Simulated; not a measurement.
Input

```yaml
crystal:
  lattice:
    - [2.7762062191, 0.0, 0.0]
    - [0.0, 2.7762062191, 0.0]
    - [0.0, 0.0, 2.7762062191]
  atoms:
    - { symbol: Sc, position: [0.0, 0.0, 0.0] }
hamiltonian:
  xc: lda
  pseudopotentials:
    kind: paw
    paw:
      Sc: "pseudopotentials/Sc.paw"
basis:
  ecutwfc: 420
  fft_grid_basis: typed
kpoints:
  mp_grid: { grid: [12, 12, 12], shift: [0, 0, 0] }
magnetization:
  spin_polarized: false
scf:
  occupations: { method: fermi_dirac, width: 0.1 }
  lower_state_search: "off"
output:
  stress: true
```

Output

```
Warning: the record states the generating functional pbe (its physics header spells it `PBE`), which answers neither for hamiltonian.xc's functional nor for the lda family's — results may be inconsistent (PPs are generated against a specific XC)
Engine: dft, aarch64-unknown-linux-gnu
Pseudopotentials: kind: paw
Pseudopotential: Sc, paw, valence charge 11, recommended cutoff 420 eV (normal) 
Functional definition: SPW92
  exchange = slater_x
  correlation = pw_c
Crystal: 1 atoms, lattice volume = 21.397 Å³
Basis set: ecut = 420 eV, 437 PW (Γ)
Bands: 10, of which v1, the nominal top of the filled ones, is band 6 counted from 1 (5 counted from 0)
Symmetry: 48 space group operations
Space group: Pm-3m (ITA 221), of the structure as read, at distance tolerance 2.8e-5 Å
k-points: 84 of 1728
Non-local potential: Sc, projectors of the file, l = 0: 3, l = 1: 2, l = 2: 3, l = 3: 1
PAW form: soft (Blöchl's): semilocal exchange-correlation on the pseudo side does not see the compensation charge
PAW frozen core: Sc, regenerated for the run's functional, and the local potential with it (the file was generated under x = pbe(κ = 0.804, μ = 0.2195149727645171), c = pbe(β = 0.06672455060314922))
PAW one-centre angular grid: Sc, 590 points (default); XC on 64 Gauss nodes
Initial density: superposition of atomic densities (neutral atoms: chi_scale 0, normalization atom), corrected by the library's trained network
Initial wavefunctions: pseudopotential atomic-orbital guess
Functional: x = slater, c = lda
SCF iter   1: F=—  HF=-2088.303075 eV  |F-HF|=—  |Δ(HF+E_count)|=         —  Δρ=7.86e-3  dr2=1.48e-2  ethr=1.77e-3  ⟨swp⟩=4.5  Hψ=4611  notcnv=0
SCF iter   2: F=—  HF=-2088.300807 eV  |F-HF|=—  |Δ(HF+E_count)|=   2.27e-3  Δρ=4.91e-3  dr2=6.02e-3  ethr=1.34e-4  ⟨swp⟩=1.0  Hψ=1512  notcnv=0
SCF iter   3: F=—  HF=-2088.299284 eV  |F-HF|=—  |Δ(HF+E_count)|=   1.52e-3  Δρ=3.73e-4  dr2=2.35e-5  ethr=5.47e-5  ⟨swp⟩=1.9  Hψ=955  notcnv=0
SCF iter   4: F=—  HF=-2088.299299 eV  |F-HF|=—  |Δ(HF+E_count)|=   1.47e-5  Δρ=2.81e-4  dr2=1.71e-5  ethr=2.13e-7  ⟨swp⟩=2.0  Hψ=1385  notcnv=0
iter 5 did not close the SCF: its close was put off for the readings that it lacked (scf_convergence_deferred on its scf_iter line)
SCF iter   5: F=-2088.299293 eV  HF=-2088.299293 eV  |F-HF|=1.76e-9  |Δ(HF+E_count)|=   5.32e-6  Δρ=2.06e-5  dr2=3.01e-8  ethr=1.56e-7  ⟨swp⟩=2.9  Hψ=1441  notcnv=0
SCF iter   6: F=-2088.299293 eV  HF=-2088.299293 eV  |F-HF|=5.18e-11  |Δ(HF+E_count)|=   2.15e-9  Δρ=2.30e-6  dr2=4.76e-10  ethr=2.74e-10  ⟨swp⟩=2.0  Hψ=2501  notcnv=0
SCF 1 converged in 6 iterations: F = -2088.299293 eV  dr2 = 4.76e-10
SCF converged after 6 iterations
Free energy (F): -2088.299293 eV
Harris-Foulkes:  -2088.299293 eV  (|F-HF|=5.18e-11)
Internal energy: -2088.223074 eV  (E = F + TS)
E sigma→0 (E₀):  -2088.261184 eV
Entropy (-TS):   -0.076219 eV (-76.219 meV/atom)
Fermi energy:    10.784374 eV
--- Per-component energies (eV) ---
  E_band       = -148.548779
  E_kinetic    = 263.922386
  E_local      = -820.158965  (includes V_loc(G=0)·N_el)
  E_nonlocal   = 89.890626
  E_hartree    = 283.140207
  E_xc         = -103.647110
  E_vxc        = -129.257324  (∫ρ·V_xc dr)
  E_paw        = -911.326051  (= ΣΔE_a)
  E_vpaw       = -119.226021  (= ΣTr[D̂ρ^β])
  E_aug_tail   = 0.000009  (compensation charges beyond the density's cutoff)
  E_ewald      = -890.349100
  E_core_change = 0.304923  (= ΣΔE_core)
  E_smearing   = -0.076219  (= −TS)
  E_closure    = 0.000000  (closes the sum)
  Σ components = -2088.299293   (vs F -2088.299293, Δ=0.00e0)
--- Stress (GPa, compression-positive) ---
        3.638514      -0.000000       0.000000
        0.000000       3.638514      -0.000000
        0.000000       0.000000       3.638514
  P = ⅓ Tr σ = 3.6385 GPa (36.385 kbar)
```

Cost: the run behind this took 0.53 s of wall time on 2 threads (processor not recorded). The program was a development build.
